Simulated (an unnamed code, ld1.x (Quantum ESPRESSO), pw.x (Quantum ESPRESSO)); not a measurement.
**pw.x on bcc Al: one setting changed**

Potential: norm-conserving Troullier–Martins (Kleinman–Bylander form), ld1.x (Quantum ESPRESSO) 7.5, PBE; core [Ne], reference 3s1.75 3p1.25; waves: 3s (bound): rc 1.70 bohr; 3p (bound): rc 1.85 bohr; 3d channel at 0.05 Ry: rc 1.95 bohr; local part: all-electron potential smoothed inside 1.80 bohr (lloc = -1); core correction: Bessel-smoothed model core, default radius (core density twice the valence density).

The reference run (k-mesh 14³, cutoffs 50/200 Ry, Fermi–Dirac 0.01 Ry, mixing_beta 0.4, conv_thr 1e-9, no spin) gives -0.58 GPa at 16.945 Å³/atom, where all-electron LAPW gives 0.07 GPa. This run, with its own iteration cap, changes smearing to box, a wrong or extreme entry chosen on purpose.

```
&control
  calculation='scf', prefix='x', pseudo_dir='./', outdir='./tmp', tstress=.true., disk_io='none'
/
&system
  ibrav=0, nat=1, ntyp=1, ecutwfc=50, ecutrho=200, nbnd=8,
  occupations='smearing', smearing='box', degauss=0.01
/
&electrons
  conv_thr=1e-09, mixing_beta=0.4, electron_maxstep=70
/
ATOMIC_SPECIES
Al 1.0 Al.UPF
CELL_PARAMETERS angstrom
  -1.61805716 1.61805716 1.61805716
  1.61805716 -1.61805716 1.61805716
  1.61805716 1.61805716 -1.61805716
ATOMIC_POSITIONS crystal
Al 0.0000 0.0000 0.0000
K_POINTS automatic
14 14 14 0 0 0
```

```bash
pw.x < Al.scf.in > Al.scf.out
```

Task: How does the run end?

Result: It stops with "set_occupations: smearing box unknown".

```
Error in routine  set_occupations (1):
      smearing box unknown
```

Run time: one of the runs behind this needed 1 s of wall time on one thread of Arm Neoverse V1. The host was shared with other jobs.
